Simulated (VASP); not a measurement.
Here is a VASP 6.6.1 calculation.

Contents of INCAR:

```
SYSTEM = CaS
  ALGO = Fast
  EDIFF = 1E-6
  ENCUT = 520
  GGA = PE
  ISIF = 2
  ISMEAR = 0
  LASPH = .TRUE.
  LCHARG = .FALSE.
  LREAL = .FALSE.
  LWAVE = .FALSE.
  NBANDS = 24
  NELM = 80
  PREC = Accurate
  SIGMA = 0.02
```

KPOINTS

```
k-points
0
G
  6 6 4
  0 0 0
```

Contents of POSCAR:

```
CaS                                     
1.0
    3.9462098006      0.0000000000      0.0000000000
    0.0000000000      3.9462098006      0.0000000000
    0.0000000000      0.0000000000      5.7720607918
  Ca              S             
     2     2
Direct
     0.0000000000000000    0.0000000000000000    1.0000000000000000
     0.5000000000000000    0.5000000000000000    0.5000000000000000
     0.5000000000000000    0.5000000000000000    0.0000000000000000
     0.0000000000000000    0.0000000000000000    0.5000000000000000
```

File KPOINTS_OPT:

```
path GXMGZRAZ,XR,MA
20
line-mode
reciprocal
 0.0000000000  0.0000000000  0.0000000000  G
 0.0000000000  0.5000000000  0.0000000000  X

 0.0000000000  0.5000000000  0.0000000000  X
 0.5000000000  0.5000000000  0.0000000000  M

 0.5000000000  0.5000000000  0.0000000000  M
 0.0000000000  0.0000000000  0.0000000000  G

 0.0000000000  0.0000000000  0.0000000000  G
 0.0000000000  0.0000000000  0.5000000000  Z

 0.0000000000  0.0000000000  0.5000000000  Z
 0.0000000000  0.5000000000  0.5000000000  R

 0.0000000000  0.5000000000  0.5000000000  R
 0.5000000000  0.5000000000  0.5000000000  A

 0.5000000000  0.5000000000  0.5000000000  A
 0.0000000000  0.0000000000  0.5000000000  Z

 0.0000000000  0.5000000000  0.0000000000  X
 0.0000000000  0.5000000000  0.5000000000  R

 0.5000000000  0.5000000000  0.0000000000  M
 0.5000000000  0.5000000000  0.5000000000  A
```

Potentials or basis: VASP PAW PBE potentials, release 64 (Ca_sv, S).

Launch:

```sh
$ cat potpaw_PBE.64/Ca_sv/POTCAR potpaw_PBE.64/S/POTCAR > POTCAR
$ mpirun -np 1 vasp_std > vasp.out
```

**Question.** Predict the band gap on the k mesh.

**Answer.** 2.28 eV.

**Question.** Predict the pressure.

**Answer.** 2.5 GPa.

**Question.** Predict the band gap along the path.

**Answer.** 2.28 eV.

Stress tensor (GPa, compression positive):
```
 3.83  0.00  0.00
 0.00  3.83  0.00
 0.00  0.00 -0.04
```

PBE gaps usually lie below the measured ones, often by a third to a half.

Run time: the PBE band structure behind this (4 atoms in its input) needed 4.4 min of wall time on one MPI rank of Intel Xeon Platinum 8488C (Sapphire Rapids). The host was shared with other jobs, which can slow a run.
